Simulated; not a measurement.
The calculation used DFT PBE, scalar-relativistic, plane waves, PAW. Several structures of HgPtSeF3 were relaxed, and the powder pattern of one of them was computed from 10° to 70° in 2θ (λ = 1.5406 Å; lines under 1 % are left out).

Cu Kα1 powder pattern (kinematic, no thermal factors).
2θ (°) (relative intensity): 19.82 (100), 19.83 (4), 20.44 (3), 24.86 (63), 31.99 (39), 34.71 (34), 35.06 (2), 36.16 (31), 40.26 (22), 40.29 (34), 40.62 (1), 41.57 (31), 41.58 (1), 47.90 (21), 50.16 (1), 50.99 (23), 54.19 (18), 55.22 (17), 55.24 (27), 56.53 (7), 58.53 (6), 60.52 (7), 62.17 (5), 62.43 (7), 66.89 (19), 68.02 (6)

Problem. Which structure gives it?
1.

```
Hg Pt Se F
1.0
     4.14678    0.00000    0.00000
    -0.15469    4.14369    0.00000
    -0.14651   -0.08370    7.25005
Hg Pt Se F
1 1 1 3
Cartesian
  1.9465 2.0772 5.0173
  -0.0449 0.0098 5.1395
  0.0653 0.0597 0.1490
  -0.0209 1.8201 0.6160
  1.8264 0.0369 0.6193
  4.0693 -0.0297 3.1634
```

2.

```
Hg Pt Se F
1.0
    -2.48197    2.58231    4.47604
     2.48197   -2.58231    4.47604
     2.48197    2.58231   -4.47604
Hg Pt Se F
1 1 1 3
Direct
  0.00000 0.00000 0.00000
  0.50000 0.50000 0.00000
  0.50000 0.00000 0.50000
  0.72077 0.72077 0.00000
  0.27923 0.27923 0.00000
  0.00000 0.50000 0.50000
```

3.

```
Hg Pt Se F
1.0
     4.06121    0.00000    0.00000
     0.00000    4.06121    0.00000
     0.00000    0.00000    7.31084
Hg Pt Se F
1 1 1 3
Direct
  0.50000 0.50000 0.69422
  0.00000 0.00000 0.71570
  0.00000 0.00000 0.02574
  0.00000 0.50000 0.07370
  0.50000 0.00000 0.07370
  0.00000 0.00000 0.44514
```

Solution. 2. Its strongest line, at 2θ = 19.82°, has d = λ/(2 sin θ) = 4.476 Å and is the (0 0 2) reflection of the conventional Immm cell with a = 4.964 Å, b = 5.165 Å, c = 8.952 Å. The others have their strongest lines at 12.2° (1); 12.1° (3).

The cells needn't be stable.
